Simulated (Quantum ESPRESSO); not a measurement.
# LiF (Griceite): from the cell to the phonon bands, part 2 of 4

Wanted: phonon bands, density of states and zone-centre response of LiF (Griceite).

Quantum ESPRESSO 7.5; DFT LDA, scalar-relativistic, plane waves, PseudoDojo norm-conserving pseudopotentials.

So far. Step 2 (A probe with smearing): A gap of 8.9 eV opens on this mesh, so the crystal is taken as an insulator; the start stands at -6.7 GPa. Step 4 (Ground state): The cell stands at -0.01 GPa, close enough for phonons.

## 5. Linear response on the mesh

Linear response treats each wavevector in the unit cell, with no supercell; the 4×4×4 mesh fixes the range of the force constants to be had.

ph.in reads:

```
phonons
&INPUTPH
  prefix = 'x'
  outdir = './tmp'
  fildyn = 'x.dyn'
  tr2_ph = 1.0d-18
  epsil  = .true.
  ldisp  = .true.
  nq1    = 4
  nq2    = 4
  nq3    = 4
/
```

The run is started by

```console
> OMP_NUM_THREADS=1 mpirun -n 4 ph.x -nk 4 -in ph.in > ph.out
```

Numbers of over 12 decimals in the logs are rounded to 6 here.

The log of the run:

```text
[banners, grids, parts of the stress and lines that vanish by symmetry left out]
[banner, memory and clock lines left out]
Program PHONON v.7.5

[...]
Exchange-correlation= PW
                           (   1   4   0   0   0   0   0)
[...]
(   8 q-points):
[...]
kinetic-energy cut-off    =      92.0000  Ry
     charge density cut-off    =     368.0000  Ry
     convergence threshold     =      1.0E-18
[...]
Exchange-correlation= PW
                           (   1   4   0   0   0   0   0)
[...]
q = (   0.0000000   0.0000000   0.0000000 )
     49 Sym.Ops. (with q -> -q+G )
     G cutoff =  253.7927  (  12039 G-vectors)     FFT grid: ( 32, 32, 32)
     number of k points=    72
[...]
Mode symmetry, O_h (m-3m)  point group:
[...]
Dielectric constant
[...]
End of electric fields calculation
          Dielectric constant in cartesian axis
          (       2.113800294      -0.000000000      -0.000000000 )
          (      -0.000000000       2.113800294      -0.000000000 )
          (      -0.000000000      -0.000000000       2.113800294 )
          Effective charges (d Force / dE) in cartesian axis without acoustic sum rule applied (asr)
           atom    1  Li    Mean Z*:        1.04181
      Ex  (        1.04181       -0.00000        0.00000 )
      Ey  (        0.00000        1.04181       -0.00000 )
      Ez  (       -0.00000       -0.00000        1.04181 )
           atom    2  F     Mean Z*:       -1.04178
      Ex  (       -1.04178        0.00000       -0.00000 )
      Ey  (        0.00000       -1.04178        0.00000 )
      Ez  (       -0.00000        0.00000       -1.04178 )
          Effective charges Sum: Mean:        0.00004
[...]
Effective charges (d Force / dE) in cartesian axis with asr applied:
           atom    1  Li    Mean Z*:        1.04179
[...]
atom    2  F     Mean Z*:       -1.04179
[...]
Representation #   1 modes #   1   2   3
[...]
End of self-consistent calculation
     Convergence has been achieved
     Representation #   2 modes #   4   5   6
[...]
End of self-consistent calculation
     Convergence has been achieved
[...]
Dielectric constant in cartesian axis
          (       2.113800294      -0.000000000      -0.000000000 )
          (      -0.000000000       2.113800294      -0.000000000 )
          (      -0.000000000      -0.000000000       2.113800294 )
          Effective charges (d Force / dE) in cartesian axis without acoustic sum rule applied (asr)
           atom    1  Li    Mean Z*:        1.04181
      Ex  (        1.04181       -0.00000        0.00000 )
      Ey  (        0.00000        1.04181       -0.00000 )
      Ez  (       -0.00000       -0.00000        1.04181 )
           atom    2  F     Mean Z*:       -1.04178
      Ex  (       -1.04178        0.00000       -0.00000 )
      Ey  (        0.00000       -1.04178        0.00000 )
      Ez  (       -0.00000        0.00000       -1.04178 )
          Effective charges Sum: Mean:        0.00004
[...]
Effective charges (d Force / dE) in cartesian axis with asr applied:
           atom    1  Li    Mean Z*:        1.04179
[...]
atom    2  F     Mean Z*:       -1.04179
[...]
Effective charges (d P / du) in cartesian axis
[...]
q = (    0.000000000   0.000000000   0.000000000 )
[...]
freq (    1) =       0.054396 [THz] =       1.814452 [cm-1]
     freq (    2) =       0.054396 [THz] =       1.814452 [cm-1]
     freq (    3) =       0.054396 [THz] =       1.814452 [cm-1]
     freq (    4) =      10.279133 [THz] =     342.874980 [cm-1]
     freq (    5) =      10.279133 [THz] =     342.874980 [cm-1]
     freq (    6) =      10.279133 [THz] =     342.874980 [cm-1]
[...]
Mode symmetry, O_h (m-3m)  point group:
     freq (   1-   3) =          1.8  [cm-1]   --> T_1u G_15  G_4- I
     freq (   4-   6) =        342.9  [cm-1]   --> T_1u G_15  G_4- I
[...]
Mode symmetry, C_3v (3m)   point group:
[...]
Representation #   1 mode #   1
[...]
End of self-consistent calculation
     Convergence has been achieved
     Representation #   2 mode #   2
[...]
End of self-consistent calculation
     Convergence has been achieved
     Representation #   3 modes #   3   4
[...]
Convergence has been achieved
     Representation #   4 modes #   5   6
[...]
Convergence has been achieved
[...]
q = (   -0.176776695   0.176776695  -0.176776695 )
[...]
freq (    1) =       4.645235 [THz] =     154.948374 [cm-1]
     freq (    2) =       4.645235 [THz] =     154.948374 [cm-1]
     freq (    3) =       8.076371 [THz] =     269.398745 [cm-1]
     freq (    4) =      10.086739 [THz] =     336.457405 [cm-1]
     freq (    5) =      10.086739 [THz] =     336.457405 [cm-1]
     freq (    6) =      19.627900 [THz] =     654.716283 [cm-1]
[...]
Mode symmetry, C_3v (3m)   point group:
     freq (   1-   2) =        154.9  [cm-1]   --> E    L_3
     freq (   3-   3) =        269.4  [cm-1]   --> A_1  L_1
     freq (   4-   5) =        336.5  [cm-1]   --> E    L_3
     freq (   6-   6) =        654.7  [cm-1]   --> A_1  L_1
[...]
Mode symmetry, D_3d (-3m)  point group:
[...]
Representation #   1 mode #   1
[...]
Convergence has been achieved
     Representation #   2 modes #   2   3
[...]
Convergence has been achieved
     Representation #   3 mode #   4
[...]
Convergence has been achieved
     Representation #   4 modes #   5   6
[...]
Convergence has been achieved
[...]
q = (    0.353553391  -0.353553391   0.353553391 )
[...]
freq (    1) =       6.962216 [THz] =     232.234535 [cm-1]
     freq (    2) =       6.962216 [THz] =     232.234535 [cm-1]
[...]
Mode symmetry, D_3d (-3m)  point group:
     freq (   1-   2) =        232.2  [cm-1]   --> E_g  L_3
     freq (   3-   4) =        319.9  [cm-1]   --> E_u  L_3'
     freq (   5-   5) =        398.7  [cm-1]   --> A_1g L_1
     freq (   6-   6) =        627.6  [cm-1]   --> A_2u L_2'
[...]
Mode symmetry, C_4v (4mm)  point group:
[...]
Convergence has been achieved
[...]
Convergence has been achieved
[...]
Convergence has been achieved
[...]
Convergence has been achieved
[...]
q = (    0.000000000   0.353553391   0.000000000 )
[...]
Mode symmetry, C_4v (4mm)  point group:
     freq (   1-   2) =        183.3  [cm-1]   --> E    G_5 D_5
     freq (   3-   3) =        280.3  [cm-1]   --> A_1  G_1 D_1
     freq (   4-   5) =        361.5  [cm-1]   --> E    G_5 D_5
     freq (   6-   6) =        580.9  [cm-1]   --> A_1  G_1 D_1
[...]
Mode symmetry, C_s (m)     point group:
[...]
q = (    0.530330086  -0.176776695   0.530330086 )
[...]
Mode symmetry, C_s (m)     point group:
     freq (   1-   1) =        241.6  [cm-1]   --> A''
     freq (   2-   2) =        289.3  [cm-1]   --> A'
     freq (   3-   3) =        352.5  [cm-1]   --> A''
     freq (   4-   4) =        361.2  [cm-1]   --> A'
     freq (   5-   5) =        382.9  [cm-1]   --> A'
     freq (   6-   6) =        531.3  [cm-1]   --> A'
[...]
Mode symmetry, C_2v (mm2)  point group:
[...]
q = (    0.353553391   0.000000000   0.353553391 )
[...]
Mode symmetry, C_2v (mm2)  point group:
     freq (   1-   1) =        227.8  [cm-1]   --> B_1  D_3  S_3
     freq (   2-   2) =        278.1  [cm-1]   --> B_2  D_4  S_4
     freq (   3-   3) =        322.8  [cm-1]   --> B_1  D_3  S_3
     freq (   4-   4) =        339.0  [cm-1]   --> A_1  D_1  S_1
     freq (   5-   5) =        392.5  [cm-1]   --> B_2  D_4  S_4
     freq (   6-   6) =        568.9  [cm-1]   --> A_1  D_1  S_1
[...]
Mode symmetry, D_4h(4/mmm) point group:
[...]
Convergence has been achieved
[...]
Convergence has been achieved
[...]
Convergence has been achieved
[...]
Convergence has been achieved
[...]
q = (    0.000000000  -0.707106781   0.000000000 )
[...]
freq (    5) =      11.387978 [THz] =     379.862056 [cm-1]
     freq (    6) =      14.537834 [THz] =     484.929955 [cm-1]
[...]
Mode symmetry, D_4h(4/mmm) point group:
     freq (   1-   2) =        253.0  [cm-1]   --> E_u  X_5' M_5'
     freq (   3-   3) =        376.7  [cm-1]   --> A_2u X_4' M_4'
     freq (   4-   5) =        379.9  [cm-1]   --> E_u  X_5' M_5'
     freq (   6-   6) =        484.9  [cm-1]   --> A_2u X_4' M_4'
[...]
Mode symmetry, D_2d (-42m) point group:
[...]
Representation #   1 mode #   1
[...]
Convergence has been achieved
     Representation #   2 mode #   2
[...]
Convergence has been achieved
     Representation #   3 modes #   3   4
[...]
End of self-consistent calculation
     Convergence has been achieved
     Representation #   4 modes #   5   6
[...]
End of self-consistent calculation
     Convergence has been achieved
[...]
q = (   -0.353553391  -0.707106781   0.000000000 )
[...]
freq (    1) =       8.708387 [THz] =     290.480529 [cm-1]
     freq (    2) =      10.010874 [THz] =     333.926812 [cm-1]
     freq (    3) =      10.010874 [THz] =     333.926812 [cm-1]
     freq (    4) =      11.971539 [THz] =     399.327570 [cm-1]
     freq (    5) =      12.844448 [THz] =     428.444680 [cm-1]
     freq (    6) =      12.844448 [THz] =     428.444680 [cm-1]
[...]
Mode symmetry, D_2d (-42m) point group:
     freq (   1-   1) =        290.5  [cm-1]   --> A_1  X_1  W_1
     freq (   2-   3) =        333.9  [cm-1]   --> E    X_5  W_3
     freq (   4-   4) =        399.3  [cm-1]   --> B_2  X_3  W_2
     freq (   5-   6) =        428.4  [cm-1]   --> E    X_5  W_3
```

Wall time 13 min (4 MPI ranks of Arm Neoverse V2, shared host); 50 min of CPU time.

This step gave:

* miss of the charge sum rule: 3.00e-5 e
* largest acoustic frequency at the zone centre before the sum rule: 1.81 cm⁻¹
* highest optical zone-centre mode (no LO-TO term): 342.9 cm⁻¹
* lowest optical zone-centre mode: 342.9 cm⁻¹
* mean high-frequency dielectric constant: 2.114
* largest Born charge in size (third of the trace): 1.042 e
* lowest mode on the q mesh (acoustic ones at the zone centre apart): 154.9 cm⁻¹

Frequencies (cm⁻¹) at each irreducible wavevector; negative means imaginary. Frequencies by wavevector:

| q (fractions) | star | mode 1 | mode 2 | mode 3 | mode 4 | mode 5 | mode 6 |
| --- | --- | --- | --- | --- | --- | --- | --- |
| 0 0 0 | 1 | 1.81 | 1.81 | 1.81 | 342.9 | 342.9 | 342.9 |
| 0 0 0.25 | 8 | 154.9 | 154.9 | 269.4 | 336.5 | 336.5 | 654.7 |
| 0 0 -0.5 | 4 | 232.2 | 232.2 | 319.9 | 319.9 | 398.7 | 627.5 |
| 0 0.25 0.25 | 6 | 183.3 | 183.3 | 280.3 | 361.5 | 361.5 | 580.9 |
| 0 0.25 -0.5 | 24 | 241.6 | 289.3 | 352.5 | 361.2 | 382.9 | 531.3 |
| 0 0.25 -0.25 | 12 | 227.8 | 278.1 | 322.9 | 339 | 392.5 | 568.9 |
| 0 -0.5 -0.5 | 3 | 253 | 253 | 376.7 | 379.9 | 379.9 | 484.9 |
| 0.25 -0.5 -0.25 | 6 | 290.5 | 333.9 | 333.9 | 399.3 | 428.4 | 428.4 |

Born charge (rows field, columns displacement), before the sum rule (e), principal values of the symmetric part by kind of site:

| atom | atoms with these values | low | middle | high | mean |
| --- | --- | --- | --- | --- | --- |
| Li1 | 1 | 1.04 | 1.04 | 1.04 | 1.04 |
| F2 | 1 | -1.04 | -1.04 | -1.04 | -1.04 |

In full for F2:

```
-1.04  0.00  0.00
 0.00 -1.04  0.00
 0.00  0.00 -1.04
```

High-frequency dielectric tensor:

```
2.11 0.00 0.00
0.00 2.11 0.00
0.00 0.00 2.11
```

The acoustic modes at Γ come out as far as 1.8 cm⁻¹ from zero, where they should vanish, a small numerical error; the Born charges miss their sum rule by 3.0e-5 e, which is good.

## 6. Fourier transform to real space

The dynamical matrices of the mesh are Fourier-transformed to force constants in real space, after the long-range dipole part is taken out.

q2r.in reads:

```
&INPUT
  fildyn = 'x.dyn'
  zasr   = 'simple'
  flfrc  = 'x.fc'
/
```

The run is started by

```console
> q2r.x < q2r.in > q2r.out
```

The log of the run:

```text
[banners, grids, parts of the stress and lines that vanish by symmetry left out]
[banner, memory and clock lines left out]
Program Q2R v.7.5

  reading grid info from file x.dyn0

  reading force constants from file x.dyn1
 macroscopic fields = T
   2.11380  -0.00000  -0.00000
  -0.00000   2.11380  -0.00000
[...]
na=            1
[...]
na=            2
[...]
0.00000  -1.04178   0.00000
  -0.00000   0.00000  -1.04178
  alpha Ewald:   0.689654
  nqs=            1
 q=   0.00000000  0.00000000  0.00000000
  reading force constants from file x.dyn2
  alpha Ewald:   0.689654
  nqs=            8
 q=  -0.17677670  0.17677670 -0.17677670
[...]
reading force constants from file x.dyn7
  alpha Ewald:   0.689654
  nqs=            3
[...]
reading force constants from file x.dyn8
  alpha Ewald:   0.689654
  nqs=            6
[...]
q=  -0.70710678 -0.35355339 -0.00000000
 q=  -0.00000000 -0.35355339 -0.70710678

      q-space grid ok, #points =   64

      fft-check warning: sum of imaginary terms = 3.729753E-09
```

Wall time 0.49 s (1 thread).

## 7. Interpolated phonon bands

From the force constants any wavevector is cheap; points of the mesh come back as solved, but for the sum rule and, in polar crystals, the LO-TO term at Γ; the rest is interpolation.

matdyn.in reads:

```
&INPUT
  asr              = 'simple'
  flfrc            = 'x.fc'
  flfrq            = 'x.freq'
  flvec            = 'x.modes'
  q_in_band_form   = .true.
  q_in_cryst_coord = .true.
/
8
  0.0000000   0.0000000   0.0000000  12  ! GAMMA
 -0.0000000   0.5000000   0.5000000  12  ! X
  0.0000000   0.6250000   0.3750000   1  ! U
 -0.3750000   0.3750000   0.0000000  12  ! K
  0.0000000   0.0000000   0.0000000  12  ! GAMMA
  0.0000000   0.5000000   0.0000000  12  ! L
 -0.2500000   0.5000000   0.2500000  12  ! W
 -0.0000000   0.5000000   0.5000000   1  ! X
```

The run is started by

```console
> matdyn.x -in matdyn.in > matdyn.out
```

The log of the run:

```text
[banner, memory and clock lines left out]
Program MATDYN v.7.5

 mass for atomic type   1 not given; uses mass from file x.fc
 mass for atomic type   2 not given; uses mass from file x.fc
```

The job ended after 0.5 s (1 thread).

Numbers from this step:

```
lowest frequency on the path : 0 cm⁻¹
```

Matdyn.x, sum rule simple. The phonon branches at the labelled points (cm⁻¹):

| point | branch 1 | branch 2 | branch 3 | branch 4 | branch 5 | branch 6 |
| --- | --- | --- | --- | --- | --- | --- |
| Γ | 0 | 0 | 0 | 343 | 343 | 672 |
| halfway | 183 | 183 | 280 | 362 | 362 | 581 |
| X | 253 | 253 | 377 | 380 | 380 | 485 |
| halfway | 254 | 278 | 372 | 374 | 398 | 477 |
| U | 254 | 326 | 355 | 359 | 446 | 453 |
| jump to K | 254 | 326 | 355 | 359 | 446 | 453 |
| halfway | 185 | 216 | 292 | 320 | 375 | 617 |
| Γ | 0 | 0 | 0 | 343 | 343 | 672 |
| halfway | 155 | 155 | 269 | 336 | 336 | 655 |
| L | 232 | 232 | 320 | 320 | 399 | 628 |
| halfway | 252 | 288 | 342 | 376 | 378 | 546 |
| W | 290 | 334 | 334 | 399 | 428 | 428 |
| halfway | 272 | 282 | 366 | 390 | 393 | 469 |
| X | 253 | 253 | 377 | 380 | 380 | 485 |

The phonon branches as a text plot (rows in cm⁻¹):

```
    658 |****                     ************
    630 |    *                  **            ******
    602 |     *                *                    *
    574 |      *              *                      *
    546 |       *            *                        *
    518 |        **         *
    490 |          *****  **                           **      **
    462 |               **                               *  ***
    434 |                ****                            ***
    406 |              **    **                  ****  ** ****
    378 |        ********      ***              *    ** **    ***
    350 |**********      ******   *********** **    ****** ***
    322 |       *        *  ********         ********* ******
    294 |      *        *    *  *            *        *  *****
    266 |            *******  *  *          *        * **    ****
    238 |     *   ***       ****           *     ******
    210 |    *  **             ** *            **
    182 |      *                ** *      *  **
    154 |   * *                  **      *  *
    126 |    *                    * *      *
     98 |  **                      *    * *
     70 |  *                        *** **
     42 | *                          **
     14 |*                             *
         Γ           X  U|K            Γ         L        W     X
```

All branches are real along the path.

## 8. Density of states

Sums over the zone need many more wavevectors than were solved, so the interpolation is sampled on a dense mesh.

matdyn.in reads:

```
&INPUT
  asr    = 'simple'
  flfrc  = 'x.fc'
  dos    = .true.
  fldos  = 'x.dos'
  nk1    = 20
  nk2    = 20
  nk3    = 20
  deltaE = 1.0
/
```

The run is started by

```console
> matdyn.x -in matdyn.in > matdyn.out
```

The log of the run:

```text
[banner, memory and clock lines left out]
Program MATDYN v.7.5

 mass for atomic type   1 not given; uses mass from file x.fc
 mass for atomic type   2 not given; uses mass from file x.fc
```

Elapsed: 9.8 s, on 1 thread.

Numbers from this step:

* share of modes beyond 3i cm⁻¹ on the dense interpolated mesh: 0
* zero-point energy per atom: 64.93 meV
* heat capacity at 300 K: 19.66 J/(mol atoms K)
* vibrational entropy at 300 K: 16.41 J/(mol atoms K)

The phonon density of states has structure finer than the step of the table below, so its rows give means over 20 cm⁻¹, whole bins alone (the curve runs from 0 to 672 cm⁻¹). Peaks (cm⁻¹: height): total 256.0: 0.0276, 364.0: 0.0525; F 256.0: 0.0252, 364.0: 0.0252; Li 364.0: 0.0272, 484.0: 0.00631.

Tetrahedra. Table of phonon density of states by wavenumber; means over each step; values in 1/cm⁻¹/cell:

| wavenumber (cm⁻¹) | total | F | Li |
| --- | --- | --- | --- |
| 20 | 1.8e-5 | 1.3e-5 | 4.0e-6 |
| 40 | 1.4e-4 | 9.9e-5 | 3.5e-5 |
| 60 | 3.7e-4 | 2.7e-4 | 9.6e-5 |
| 80 | 7.0e-4 | 5.2e-4 | 1.8e-4 |
| 100 | 0.00119 | 8.9e-4 | 2.9e-4 |
| 120 | 0.00182 | 0.00138 | 4.4e-4 |
| 140 | 0.00267 | 0.00206 | 6.2e-4 |
| 160 | 0.00382 | 0.00299 | 8.3e-4 |
| 180 | 0.00542 | 0.00434 | 0.00108 |
| 200 | 0.00780 | 0.00645 | 0.00136 |
| 220 | 0.0123 | 0.0107 | 0.00163 |
| 240 | 0.0216 | 0.0198 | 0.00184 |
| 260 | 0.0218 | 0.0200 | 0.00177 |
| 280 | 0.0128 | 0.0118 | 9.6e-4 |
| 300 | 0.0104 | 0.00950 | 8.9e-4 |
| 320 | 0.0198 | 0.00980 | 0.0101 |
| 340 | 0.0363 | 0.0123 | 0.0240 |
| 360 | 0.0462 | 0.0221 | 0.0241 |
| 380 | 0.0274 | 0.00916 | 0.0182 |
| 400 | 0.0111 | 0.00153 | 0.00958 |
| 420 | 0.00572 | 1.1e-4 | 0.00561 |
| 440 | 0.00105 | 5.0e-6 | 0.00104 |
| 460 | 0.00262 | 1.9e-5 | 0.00260 |
| 480 | 0.00559 | 1.2e-4 | 0.00547 |
| 500 | 0.00502 | 2.0e-4 | 0.00483 |
| 520 | 0.00483 | 2.7e-4 | 0.00457 |
| 540 | 0.00488 | 3.3e-4 | 0.00454 |
| 560 | 0.00500 | 4.1e-4 | 0.00459 |
| 580 | 0.00515 | 4.9e-4 | 0.00466 |
| 600 | 0.00533 | 5.7e-4 | 0.00476 |
| 620 | 0.00542 | 6.7e-4 | 0.00475 |
| 640 | 0.00376 | 6.9e-4 | 0.00307 |
| 660 | 0.00200 | 4.7e-4 | 0.00152 |

Harmonic thermodynamic functions per atom, summed over the density of states scaled to three modes an atom; melting is ignored. Thermodynamic functions:

| T (K) | F_vib (meV/atom) | S (J/mol-atom/K) | C_V (J/mol-atom/K) |
| --- | --- | --- | --- |
| 0 | 64.93 | 0 | 0 |
| 50 | 64.91 | 0.21 | 0.762 |
| 100 | 64.41 | 2.051 | 5.68 |
| 200 | 58.7 | 9.274 | 15.25 |
| 300 | 45.29 | 16.41 | 19.66 |
| 400 | 25.09 | 22.39 | 21.72 |
| 500 | -0.77 | 27.36 | 22.79 |
| 600 | -31.36 | 31.57 | 23.41 |
| 700 | -66.02 | 35.21 | 23.8 |
| 800 | -104.2 | 38.41 | 24.06 |
| 900 | -145.5 | 41.26 | 24.24 |
| 1000 | -189.6 | 43.82 | 24.37 |

At 300 K the heat capacity has reached 79 % of the Dulong-Petit value.

## 9. Zone-centre analysis

A rigid shift of the crystal must cost nothing, but grids and finite bases break this; the acoustic sum rule is imposed before the matrix is diagonalised again. With Born charges the intensities follow, and the static dielectric tensor.

dynmat.in reads:

```
&INPUT
  fildyn = 'x.dyn1'
  asr    = 'simple'
  fileig = 'dynmat.eig'
  lperm  = .true.
/
```

The run is started by

```console
> dynmat.x -in dynmat.in > dynmat.out
```

The log of the run:

```text
[banner, memory and clock lines left out]
Program DYNMAT v.7.5

     Reading Dynamical Matrix from file x.dyn1
     ...Force constants read
     ...epsilon and Z* read
     A direction for q was not specified:TO-LO splitting will be absent

     Polarizability (A^3 units)
     multiply by 0.729253 for Clausius-Mossotti correction
         1.319387   -0.000000   -0.000000
        -0.000000    1.319387   -0.000000
        -0.000000   -0.000000    1.319387

     IR activities are in (D/A)^2/amu units

# mode   [cm-1]    [THz]      IR
    1     -0.00   -0.0000    0.0000
    2     -0.00   -0.0000    0.0000
    3      0.00    0.0000    0.0000
    4    342.88   10.2791    4.9261
    5    342.88   10.2791    4.9261
    6    342.88   10.2791    4.9261

Electronic dielectric permittivity tensor (relative, adimensional)
         2.113800   -0.000000   -0.000000
        -0.000000    2.113800   -0.000000
        -0.000000   -0.000000    2.113800

 ... with zone-center polar mode contributions
         8.117316    0.000000    0.000000
         0.000000    8.117316    0.000000
         0.000000    0.000000    8.117316
```

It took 0.47 s on 1 thread.

Numbers from this step:

```yaml
mean_static_dielectric_constant: 8.117
```

Unit eigenvectors of the mass-weighted matrix after the sum rule; no LO-TO term. Modes at Γ, with each element's share of the kinetic energy:

| mode | frequency (cm⁻¹) | symmetry | Li % | F % |
| --- | --- | --- | --- | --- |
| 1 | 0.0 | acoustic | 27 | 73 |
| 2 | 0.0 | acoustic | 27 | 73 |
| 3 | 0.0 | acoustic | 27 | 73 |
| 4 | 342.9 | T1u | 73 | 27 |
| 5 | 342.9 | T1u | 73 | 27 |
| 6 | 342.9 | T1u | 73 | 27 |

Displacements in mode 5 (342.9 cm⁻¹), the largest set to 1:
```
Li1  0.00  0.00  1.00
F2   0.00  0.00 -0.37
```

Degenerate modes summed, no LO-TO term. Lines of the infrared spectrum (strongest = 100):

| position (cm⁻¹) | lines merged | label | IR intensity, relative |
| --- | --- | --- | --- |
| 343 | 3 | T1u | 100 |

Static dielectric tensor (ions relaxed, fixed cell):

```
8.12 0.00 0.00
0.00 8.12 0.00
0.00 0.00 8.12
```

The rule moves no optical mode by more than 0.1 cm⁻¹.

(Part 2 of 4 ends here.)

[Host names and launcher messages were left out of these logs when they were recorded.]

[Logs are printed without paths, hosts, clocks, repeated set-up lines and the standing remarks that a program may print on its own settings, such as how far it seeks lower states.]

[Hosts, paths, dates, database ids (printed as entryN), source tags and the programs' standing remarks are cut or masked in the printed files.]
